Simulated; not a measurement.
An input:

```yaml
crystal:
  lattice:
    - [4.7659966434, 0.0, 0.0]
    - [-2.3829983217, 4.1274741675, 0.0]
    - [0.0, 0.0, 2.6738602232]
  atoms:
    - { symbol: Ta, position: [1.0, 1.0, 0.0] }
    - { symbol: Ta, position: [0.3333333333, 0.6666666667, 0.5] }
    - { symbol: Ta, position: [0.6666666667, 0.3333333333, 0.5] }
hamiltonian:
  xc: lda
  pseudopotentials:
    kind: paw
    paw:
      Ta: "pseudopotentials/Ta.paw"
basis:
  ecutwfc: 420
  fft_grid_basis: typed
kpoints:
  mp_grid: { grid: [10, 10, 15], shift: [0, 0, 0] }
magnetization:
  spin_polarized: false
scf:
  occupations: { method: fermi_dirac, width: 0.1 }
```

Terminal output

```
Warning: the record states the generating functional pbe (its physics header spells it `PBE`), which answers neither for hamiltonian.xc's functional nor for the lda family's — results may be inconsistent (PPs are generated against a specific XC)
Engine: dft, aarch64-unknown-linux-gnu
Pseudopotentials: kind: paw
Pseudopotential: Ta, paw, valence charge 13, recommended cutoff 420 eV (normal) 
Functional definition: SPW92
  exchange = slater_x
  correlation = pw_c
Crystal: 3 atoms, lattice volume = 52.599 Å³
Basis set: ecut = 420 eV, 1023 PW (Γ)
Bands: 24, of which v1, the nominal top of the filled ones, is band 20 counted from 1 (19 counted from 0)
Symmetry: 24 space group operations
Space group: P6/mmm (ITA 191), of the structure as read, at distance tolerance 3.7e-5 Å
k-points: 112 of 1500
Non-local potential: Ta, projectors of the file, l = 0: 3, l = 1: 2, l = 2: 2, l = 3: 1
PAW form: soft (Blöchl's): semilocal exchange-correlation on the pseudo side does not see the compensation charge
PAW frozen core: Ta, regenerated for the run's functional, and the local potential with it (the file was generated under x = pbe(κ = 0.804, μ = 0.2195149727645171), c = pbe(β = 0.06672455060314922))
PAW one-centre angular grid: Ta, 590 points (default); XC on 64 Gauss nodes
Initial density: superposition of atomic densities (neutral atoms: chi_scale 0, normalization atom), corrected by the library's trained network
Initial wavefunctions: pseudopotential atomic-orbital guess
Functional: x = slater, c = lda
SCF iter   1: F=—  HF=-29047.194694 eV  |F-HF|=—  |Δ(HF+E_count)|=         —  Δρ=1.32e-2  dr2=1.29e-1  ethr=1.77e-3  ⟨swp⟩=5.0  Hψ=11160  notcnv=0
SCF iter   2: F=—  HF=-29047.179574 eV  |F-HF|=—  |Δ(HF+E_count)|=   1.51e-2  Δρ=8.28e-3  dr2=6.36e-2  ethr=3.31e-4  ⟨swp⟩=1.0  Hψ=3584  notcnv=0
SCF iter   3: F=—  HF=-29047.167932 eV  |F-HF|=—  |Δ(HF+E_count)|=   1.16e-2  Δρ=1.07e-3  dr2=7.86e-4  ethr=1.63e-4  ⟨swp⟩=2.0  Hψ=3345  notcnv=0
SCF iter   4: F=—  HF=-29047.167802 eV  |F-HF|=—  |Δ(HF+E_count)|=   1.30e-4  Δρ=2.37e-4  dr2=3.12e-5  ethr=2.01e-6  ⟨swp⟩=2.0  Hψ=3558  notcnv=0
SCF iter   5: F=—  HF=-29047.167798 eV  |F-HF|=—  |Δ(HF+E_count)|=   3.51e-6  Δρ=4.82e-5  dr2=9.22e-7  ethr=8.01e-8  ⟨swp⟩=2.3  Hψ=3557  notcnv=0
SCF iter   6: F=-29047.167798 eV  HF=-29047.167798 eV  |F-HF|=2.07e-9  |Δ(HF+E_count)|=   2.53e-7  Δρ=7.65e-6  dr2=9.16e-9  ethr=2.56e-10  ⟨swp⟩=3.0  Hψ=6667  notcnv=0
SCF 1 converged in 6 iterations: F = -29047.167798 eV  dr2 = 9.16e-9
SCF converged after 6 iterations
Free energy (F): -29047.167798 eV
Harris-Foulkes:  -29047.167798 eV  (|F-HF|=2.07e-9)
Internal energy: -29047.074650 eV  (E = F + TS)
E sigma→0 (E₀):  -29047.121224 eV
Entropy (-TS):   -0.093148 eV (-31.049 meV/atom)
Fermi energy:    19.173221 eV
--- Per-component energies (eV) ---
  E_band       = -300.374298
  E_kinetic    = 1103.105929
  E_local      = -1632.820111  (includes V_loc(G=0)·N_el)
  E_nonlocal   = 63.637308
  E_hartree    = 567.244736
  E_xc         = -651.718022
  E_vxc        = -613.762728  (∫ρ·V_xc dr)
  E_paw        = -24447.521295  (= ΣΔE_a)
  E_vpaw       = -355.024591  (= ΣTr[D̂ρ^β])
  E_aug_tail   = 0.000499  (compensation charges beyond the density's cutoff)
  E_ewald      = -4049.780402
  E_core_change = 0.776708  (= ΣΔE_core)
  E_smearing   = -0.093148  (= −TS)
  E_closure    = 0.000000  (closes the sum)
  Σ components = -29047.167798   (vs F -29047.167798, Δ=0.00e0)
```

Cost: the run behind this (3 atoms in its input) took 2.6 s of wall time on 2 threads of Arm Neoverse V1. The host was shared, so the time is rough. The program was a development build.
